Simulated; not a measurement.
The polar optical mode of TlI at 0.9 GPa, worked through

Level of theory: DFT PBEsol, scalar-relativistic, plane waves, PAW. Plane waves to 420 eV; Γ-centred k mesh 8×8×8; fixed occupations. No spin polarisation. Phonons by linear response, acoustic sum rule imposed.

The cell is fixed (symmetry leaves no force on the atoms) and stands under 0.9 GPa:
Space group Pm-3m (No. 221). a = 4.089 Å, b = 4.089 Å, c = 4.089 Å, α = 90.00°, β = 90.00°, γ = 90.00°
| atom | site | symmetry | x | y | z |
| --- | --- | --- | --- | --- | --- |
| Tl | 1a | m-3m | 0.0000 | 0.0000 | 0.0000 |
| I | 1b | m-3m | 0.5000 | 0.5000 | 0.5000 |

The cell is the ideal cubic caesium chloride prototype; whether it is the stable structure of this composition wasn't checked. Spin–orbit coupling is left out, which matters for heavy elements. The run warned that the force constants aren't converged on this k mesh, so the frequencies and all that is formed from them are rough.

Linear response gives ν_TO = 40.4 cm⁻¹, Born charges ±2.320 e (positive on Tl) and ε∞ = 8.023. The primitive cell holds 68.383 Å³, and the masses are 204.380 and 126.904 amu.

Question: Find ν_LO and the static dielectric constant.

Answer: The long-wave field adds a restoring force: ω_LO² − ω_TO² = Z*²e²/(ε_vac ε∞ μV). In these units ν_LO² − ν_TO² = 4.92064×10⁷ Z*²/(μ V ε∞) cm⁻², with μ = m₁m₂/(m₁ + m₂) = 78.291 amu: 6166 cm⁻². So ν_LO = √(40.4² + 6166) = 88.3 cm⁻¹, and the run gives 88.3. Lyddane–Sachs–Teller then gives ε0 = ε∞ (ν_LO/ν_TO)² = 38.38, against 38.37 in the run (it forms both from the same three quantities, so the match checks the arithmetic only). Between ν_TO and ν_LO the dielectric function is negative and an undamped crystal reflects fully: a reststrahlen band from 113.3 to 247.7 μm.

Question: What do the Clausius–Mossotti polarisability and the Szigeti charge come to?

Answer: With the Lorentz local field, α = (3V/4π)(ε∞ − 1)/(ε∞ + 2) = 11.44 Å³ for the pair, and e_S = 3Z*/(ε∞ + 2) = 0.69 e. The Born charge includes the electrons' response to the dipole's own local field, and e_S takes that enhancement out. The Lorentz field assumes point-like polarisable ions, a poor picture once ε∞ is this large, since the electron clouds then overlap or are shared, so both numbers are formal here.

Question: How strongly does a slow electron couple to the LO mode?

Answer: For one isotropic parabolic band, Fröhlich's constant is α_F = (1/ε∞ − 1/ε0) √(m* Ry/ħω_LO), with Ry = 13.606 eV, ħω_LO = 10.9 meV and m* in free-electron masses: α_F = 0.0986 × 35.25 × √m* = 3.48 √m*. The band mass isn't part of this run; for m* = 0.1, 0.3 and 1 it gives 1.10, 1.90, 3.48. In weak coupling the polaron lies α_F ħω_LO below the band edge (21 meV at m* = 0.3) with a mass m*(1 + α_F/6); past α_F of about 5 or 6 that expansion fails. A semilocal functional's ε∞ tends to be too large, which taken alone lowers α_F.

Cost: 1 run of about 2 core-minutes, on Arm Neoverse N1 (shared hosts).